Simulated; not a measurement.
Theory: DFT PBE, scalar-relativistic, plane waves, PAW. All cells share a 420 eV cutoff and Γ-centred k meshes spaced at most about 0.3 Å⁻¹ (about 0.25 or finer for metals, 2π included). No spin polarisation in the final relaxations.

Temperature and zero-point effects are left out. All come from trial cells, and lower structures may exist.

Question: These unrelaxed guesses for HgS are each relaxed within their symmetry. Order them by the energy at which they end, lowest first.
A.

```
Hg S
1.0
     3.71869    0.00000    0.00000
     0.00000    3.71869    0.00000
     0.00000    0.00000    3.71869
Hg S
1 1
Direct
  0.00000 0.00000 0.00000
  0.50000 0.50000 0.50000
```

B.

```
Hg S
1.0
     3.64617    0.00000    0.00000
    -1.82308    3.15767    0.00000
     0.00000    0.00000    5.86498
Hg S
1 1
Direct
  0.33333 0.66667 0.00000
  0.66667 0.33333 0.50000
```

Answer: B (ends in P-6m2, tungsten carbide type, 0 meV/atom), A (ends in Pm-3m, caesium chloride type, 290 meV/atom). Even the lowest end lies +0.21 eV/atom against the elements.

Spin–orbit coupling, which can matter for Hg, is left out. Cells relaxed within their symmetry can be saddle points. The part of the Crystallography Open Database at hand lists HgS in space groups No. 152, 154, 166, 216; no cell shown has one of them. Some types were kept out of the candidates beforehand, so the set may lack a known form.

Of two of the runs behind this (PBE cell relaxation; inputs of 2 atoms), the shorter took 12 s of wall time and the longer 94 s, on one thread of Arm Neoverse V1. Launch command: `dft run input.yaml --threads 1 --pin off --max-ram 2048MiB --backend cpu --events-out ev --progress --plain --runs-dir out`. The hosts were shared, and the program was a development build.
